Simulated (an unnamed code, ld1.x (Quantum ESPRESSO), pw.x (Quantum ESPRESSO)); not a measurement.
**Equation-of-state test of one TM potential (palladium)**

```
Element                 : Pd
Generator               : ld1.x (Quantum ESPRESSO) 7.5
Type                    : norm-conserving Troullier–Martins (Kleinman–Bylander form)
Functional              : LDA (PW92)
Relativity              : scalar-relativistic
Frozen core             : [Kr]
Valence charge          : 10
Reference configuration : 4d10 5s0 5p0
Partial waves           : 5s (bound, empty): rc 2.30 bohr; 5p (bound, empty): rc 2.65 bohr; 4d (bound): rc 2.20 bohr
Local potential         : all-electron potential smoothed inside 1.80 bohr (lloc = -2)
Core correction         : none
```

Atomic tests: cutoffs needed: 45 Ry and 70 Ry (the cutoffs (Ry, on a coarse ladder) from which the occupation-weighted sum of valence levels, in a spherical-Bessel basis at the reference potential, stays within 10 and 1 mRy of its value at 400 Ry); ghost test: no extra level below or beside the all-electron valence levels (s, p, d, f tested) (spherical-Bessel basis up to 400 Ry, 20 bohr box); configuration tests: 1 of 9 tests not solved or not reliable.

Crystal test: sc Pd in pw.x 7.5, no spin, 13³ k-points, Fermi–Dirac smearing 0.01 Ry, cutoffs 85/340 Ry. The reference is all-electron LAPW (unnamed code) with the same functional, mesh and smearing; V0 and B0 come from Birch–Murnaghan fits to the pressures at five volumes. Errors are pseudo minus all-electron; Δ is the rms difference of the E(V) curves that follow from these fits, minima aligned, over ±6 % about the mean V0. Mesh and smearing are coarse, so the numbers serve the comparison and aren't converged zero-temperature values; the lattice is a test structure that the element need not adopt.

| V (Å³/atom) | P all-electron (GPa) | P pseudo (GPa) |
| --- | --- | --- |
| 15.544 | 10.15 | 8.02 |
| 15.953 | 4.83 | 3.02 |
| 16.362 | 0.29 | -1.25 |
| 16.771 | -3.59 | -4.90 |
| 17.180 | -6.90 | -8.01 |

All-electron: a0 = 2.540 Å (V0 = 16.39 Å³/atom), B0 = 166.2 GPa.

Pseudopotential: mean pressure error (GPa): -1.58; a0 (Å): 2.532; a0 error (%): -0.31; B0 error (%): -1.2; Δ (meV/atom): 5.7. The largest radius (2.65 bohr) exceeds half the bond length (2.40 bohr), so the spheres overlap, which is one possible source of error among others. Atomic configuration tests: 1 of 9 tests not solved or not reliable. The logarithmic derivative shows an extra or strongly shifted pseudo pole above the reference energy (s near 0.75 Ry).

**Question.** At the middle volume, how do free energy and pressure move when the wave cutoff is lowered (ecutrho kept at four times it)?

**Answer.**

| cutoff (Ry) | shift of F (meV/atom) | shift of P (GPa) |
| --- | --- | --- |
| 38 | +727.5 | -51.78 |
| 51 | +15.7 | -0.54 |
| 68 | +8.3 | -0.10 |

Input at the middle volume:

```
&control
  calculation='scf', prefix='x', pseudo_dir='./', outdir='./tmp', tstress=.true., disk_io='none'
/
&system
  ibrav=0, nat=1, ntyp=1, ecutwfc=85, ecutrho=340, nbnd=12,
  occupations='smearing', smearing='fd', degauss=0.01
/
&electrons
  conv_thr=1e-09, mixing_beta=0.4, electron_maxstep=70
/
ATOMIC_SPECIES
Pd 1.0 Pd.UPF
CELL_PARAMETERS angstrom
  2.53870436 0.00000000 0.00000000
  0.00000000 2.53870436 0.00000000
  0.00000000 0.00000000 2.53870436
ATOMIC_POSITIONS crystal
Pd 0.0000 0.0000 0.0000
K_POINTS automatic
13 13 13 0 0 0
```

```bash
pw.x < Pd.scf.in > Pd.scf.out
```

Lines of the output:

```
Message from routine setup:
     using ibrav=0 with symmetry is DISCOURAGED, use correct ibrav instead
     lattice parameter (alat)  =       4.7975  a.u.
     unit-cell volume          =     110.4162 (a.u.)^3
     number of electrons       =        10.00
     number of Kohn-Sham states=           12
     kinetic-energy cutoff     =      85.0000  Ry
     charge density cutoff     =     340.0000  Ry
     scf convergence threshold =      1.0E-09
     Exchange-correlation= PW
     number of k points=    84  Fermi-Dirac smearing, width (Ry)=  0.0100
     iteration #  1     ecut=    85.00 Ry     beta= 0.40
     total energy              =     -57.58116237 Ry
     estimated scf accuracy    <       0.29623499 Ry
     iteration #  2     ecut=    85.00 Ry     beta= 0.40
     total energy              =     -57.63994829 Ry
     estimated scf accuracy    <       0.00212263 Ry
     iteration #  3     ecut=    85.00 Ry     beta= 0.40
     total energy              =     -57.64031094 Ry
     estimated scf accuracy    <       0.00062871 Ry
     iteration #  4     ecut=    85.00 Ry     beta= 0.40
     total energy              =     -57.64032172 Ry
     estimated scf accuracy    <       0.00002842 Ry
     iteration #  5     ecut=    85.00 Ry     beta= 0.40
     total energy              =     -57.64032434 Ry
     estimated scf accuracy    <       0.00000137 Ry
     iteration #  6     ecut=    85.00 Ry     beta= 0.40
     total energy              =     -57.64032459 Ry
     estimated scf accuracy    <       0.00000011 Ry
     iteration #  7     ecut=    85.00 Ry     beta= 0.40
     total energy              =     -57.64032460 Ry
     estimated scf accuracy    <          7.7E-09 Ry
     iteration #  8     ecut=    85.00 Ry     beta= 0.40
     the Fermi energy is    12.3900 ev
!    total energy              =     -57.64032460 Ry
     estimated scf accuracy    <          2.3E-11 Ry
     smearing contrib. (-TS)   =      -0.00515728 Ry
     The total energy is F=E-TS. E is the sum of the following terms:
     one-electron contribution =       2.60211180 Ry
     hartree contribution      =       8.64727106 Ry
     xc contribution           =      -9.74284033 Ry
     ewald contribution        =     -59.14170986 Ry
     convergence has been achieved in   8 iterations
          total   stress  (Ry/bohr**3)                   (kbar)     P=      -12.46
     Message from routine punch:
     Nothing written, as per user request (disk_io='none')
```

The run at the middle volume (84 k-points, 8 iterations) took about 13 s on one core of a shared host (Neoverse-V1, 32 threads, 247 GiB, load 25).
